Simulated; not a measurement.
Method: DFT PBE, scalar-relativistic, plane waves, PAW. All cells share a 420 eV cutoff and Γ-centred k meshes spaced at most about 0.3 Å⁻¹ (about 0.25 or finer for metals, 2π included). No spin polarisation.

Temperature and zero-point effects are left out.

Two relaxed structures of LiY3:

A.

```yaml
crystal:
  lattice:
    - [3.06160, 1.76762, 8.00200]
    - [-3.06160, 1.76762, 8.00200]
    - [0.00000, -3.53523, 8.00200]
  atoms:
    - { symbol: Li, position: [0.16675, 0.16675, 0.16675] }
    - { symbol: Li, position: [0.83325, 0.83325, 0.83325] }
    - { symbol: Y, position: [0.60918, 0.94094, 0.27498] }
    - { symbol: Y, position: [0.72502, 0.39082, 0.05906] }
    - { symbol: Y, position: [0.05906, 0.72502, 0.39082] }
    - { symbol: Y, position: [0.39082, 0.05906, 0.72502] }
    - { symbol: Y, position: [0.94094, 0.27498, 0.60918] }
    - { symbol: Y, position: [0.27498, 0.60918, 0.94094] }
```

B.

```yaml
crystal:
  lattice:
    - [3.63385, 0.00000, 0.00000]
    - [0.00000, 3.63385, 0.00000]
    - [0.00000, 0.00000, 8.82898]
  atoms:
    - { symbol: Li, position: [0.00000, 0.00000, 0.00000] }
    - { symbol: Y, position: [0.50000, 0.50000, 0.77978] }
    - { symbol: Y, position: [0.00000, 0.00000, 0.50000] }
    - { symbol: Y, position: [0.50000, 0.50000, 0.22022] }
```

Question: Which is lower in energy, and by how much?

Answer: B is lower, by 173 meV/atom. A has space group R-3 (No. 148), 32.5 Å³/atom and no gap on its mesh; B has Li and Y ordered on fcc sites, space group P4/mmm (No. 123), 29.1 Å³/atom and no gap. Counting all near atoms (those within 1.25 times the shortest distance at each site; a plus sign parts nearer from farther groups; a slash parts the counts of unlike sites), A has Li 9, Y 11 and B has Li 8+4, Y 4+9/12+2. The denser one is the lower, and pressure would at first widen the difference. Even the lower one lies +0.06 eV/atom against the reference forms of the elements (uncorrected), so neither is stable at this level. In A, around Li lie 6 Y at 3.31 Å and 3 Li at 3.54 Å; Y is surrounded by 2 Li at 3.31 Å and 9 Y at 3.46–3.54 Å. In B, around Li lie 8 Y at 3.22 Å and 4 Li at 3.63 Å; Y on a site of symmetry 4mm has 4 Li at 3.22 Å, 8 Y at 3.56–3.63 Å and 1 Y at 3.89 Å; Y on a site of symmetry 4/mmm has 12 Y at 3.56–3.63 Å. Both come from invented guesses. Checks on B: no imaginary mode on a 2×2×1 q mesh.

Cells relaxed within their symmetry can be saddle points.
